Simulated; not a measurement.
Structure: La5YO9 on the sites of the B-type structure (relaxed group Cm), at its r2SCAN minimum. The symmetry is Cm (No. 8, monoclinic); a = 13.854 Å, b = 3.910 Å, c = 9.087 Å, β = 103.3° in the conventional setting, 15.97 Å³ an atom. Y is surrounded by 7 O at 2.20–2.81 Å; La is surrounded by 7 O at 2.36–2.68 Å; La is surrounded by 7 O at 2.33–2.84 Å; La is surrounded by 7 O at 2.34–2.68 Å; La is surrounded by 7 O at 2.35–2.75 Å; La is surrounded by 7 O at 2.37–2.72 Å; O is surrounded by 4 La at 2.54–2.71 Å and 2 Y at 2.81 Å; O is surrounded by 4 La at 2.35–2.48 Å (further sites aren't listed).

```cif
data_structure
_symmetry_space_group_name_H-M 'Cm'
_symmetry_Int_Tables_number 8
_cell_length_a 13.8545
_cell_length_b 3.9103
_cell_length_c 9.0867
_cell_angle_alpha 90.000
_cell_angle_beta 103.308
_cell_angle_gamma 90.000
_cell_volume 479.06
loop_
_atom_site_label
_atom_site_type_symbol
_atom_site_symmetry_multiplicity
_atom_site_Wyckoff_symbol
_atom_site_fract_x
_atom_site_fract_y
_atom_site_fract_z
_atom_site_occupancy
Y1 Y 2 a 0.13567 0.50000 0.53758 1
La1 La 2 a 0.35535 0.00000 0.47222 1
La2 La 2 a 0.02490 0.00000 0.80795 1
La3 La 2 a 0.19390 0.50000 0.14371 1
La4 La 2 a 0.30430 0.00000 0.85653 1
La5 La 2 a 0.47801 0.50000 0.19785 1
O1 O 2 a 0.17339 0.00000 0.33554 1
O2 O 2 a 0.32789 0.50000 0.00404 1
O3 O 2 a 0.34520 0.50000 0.32398 1
O4 O 2 a 0.00353 0.50000 0.34862 1
O5 O 2 a 0.00739 0.50000 0.66178 1
O6 O 2 a 0.00147 0.50000 0.00112 1
O7 O 2 a 0.17350 0.00000 0.99091 1
O8 O 2 a 0.15439 0.00000 0.66254 1
O9 O 2 a 0.32113 0.50000 0.65563 1
```

4 runs of the program on this cell differ in the functional (and in the settings that go with it). Levels are in eV from each run's valence top; v1 is the last filled band, c1 the first empty one.

Run A, mean stress -1.1 GPa (compression positive):

| point | v5 | v3 | v1 | c1 | c2 | c3 |
| --- | --- | --- | --- | --- | --- | --- |
| Γ | -0.34 | -0.19 | -0.03 | 6.58 | 6.66 | 6.94 |
| C | -0.45 | -0.26 | -0.10 | 6.19 | 6.64 | 6.78 |
| Y₂ | -0.48 | -0.35 | -0.10 | 6.23 | 7.07 | 7.17 |

Run B, mean stress +1.4 GPa (compression positive):

| point | v5 | v3 | v1 | c1 | c2 | c3 |
| --- | --- | --- | --- | --- | --- | --- |
| Γ | -0.32 | -0.18 | -0.05 | 4.16 | 4.26 | 4.45 |
| C | -0.40 | -0.24 | -0.09 | 3.96 | 4.22 | 4.32 |
| Y₂ | -0.43 | -0.32 | -0.11 | 3.94 | 4.46 | 4.51 |

Run C, mean stress 0.0 GPa (compression positive):

| point | v5 | v3 | v1 | c1 | c2 | c3 |
| --- | --- | --- | --- | --- | --- | --- |
| Γ | -0.33 | -0.19 | -0.05 | 4.64 | 4.74 | 4.95 |
| C | -0.42 | -0.25 | -0.09 | 4.36 | 4.69 | 4.81 |
| Y₂ | -0.44 | -0.33 | -0.12 | 4.39 | 4.97 | 5.02 |

Run D, mean stress -1.2 GPa (compression positive):

| point | v5 | v3 | v1 | c1 | c2 | c3 |
| --- | --- | --- | --- | --- | --- | --- |
| Γ | -0.34 | -0.19 | -0.03 | 5.83 | 5.91 | 6.20 |
| C | -0.45 | -0.26 | -0.10 | 5.44 | 5.88 | 6.02 |
| Y₂ | -0.47 | -0.34 | -0.10 | 5.47 | 6.31 | 6.42 |

**Question.** Match the runs to PBE, r2SCAN, HSE06, PBE0.

**Answer.** A is PBE0, B is PBE, C is r2SCAN, D is HSE06. In order of the gap: PBE 3.89, r2SCAN 4.27, HSE06 5.34, PBE0 6.08 eV. The stress vanishes for r2SCAN, which relaxed the cell.

Simulation only: spin-unpolarised, and no claim that this is the phase found in nature.

The runs are scalar-relativistic, without spin-orbit coupling.

The program warns that its thresholds are loose for a hybrid's stress.

The meshes of the hybrids are coarse, so their gaps aren't converged to the digits shown.

Wall time of the runs with 15 atoms in the input: r2SCAN single point, 17 s; PBE band structure, 28 s; r2SCAN relaxation, 63 s; PBE relaxation, 2.5 min; PBE0 single point, 2.6 min; HSE06 single point, 2.7 min. They ran on one NVIDIA H100 GPU, with 2 threads of AMD EPYC 7R13 (Zen 3). The times give a sense of scale, and aren't a controlled comparison. The hosts were shared with other jobs. The program was a development build.
